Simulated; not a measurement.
## Two states of CoMo2S4

```xyz
7
Lattice="-0.0078 3.2138 -0.0476 3.6654 -1.6907 5.1558 2.8566 0.0681 -5.1545" Properties=species:S:1:pos:R:3 pbc="T T T"
S     6.3936    1.5765   -0.0595
S     2.7081   -0.1307    3.6047
Co    3.7882    1.6288   -3.6725
S     2.0346   -0.0072   -1.1969
S     4.4165    1.6231    1.1484
Mo    2.7336   -0.0811    1.0282
Mo    3.6636    1.7047   -1.0916
```

Level: PBE, with U_eff = 2.34 eV on Co d, U_eff = 0.72 eV on Mo d (all-electron-ortho-atomic projectors); 420 eV; 6×3×4 (shifted by 0.5, 0, 0.5 steps) mesh; fermi-dirac occupations (width 0.1 eV); the program, fixed geometry.

State A: no moments (no spin polarisation). State B: Co3 up (collinear spin).

Question: Compare the two self-consistent states.

Answer: State B is lower by 47.0 meV an atom at zero smearing.

| state | free energy (meV/atom) | largest moment in a small sphere (μB) | net moment (μB/cell) | gap on mesh (eV) | pressure (GPa) | largest force (eV/Å) |
| --- | --- | --- | --- | --- | --- | --- |
| A | 46.6 | 0.00 | 0.00 | metal | 11.5 | 4.40 |
| B | 0.0 | 1.61 | 1.53 | metal | 15.0 | 4.00 |

Origin: a cell with a point defect, so it need not be a known compound. Caveats: another magnetic order, which this cell may not hold, can open a gap; the k mesh is coarse if the cell is a metal; atoms or cell far from equilibrium; odd electron count without spin polarisation, so a magnetic state may lie lower.

Of two timed runs behind this (inputs of 7 atoms), the shorter took 11 s of wall time and the longer 23 s, on one thread (processor not recorded). The program was a development build.
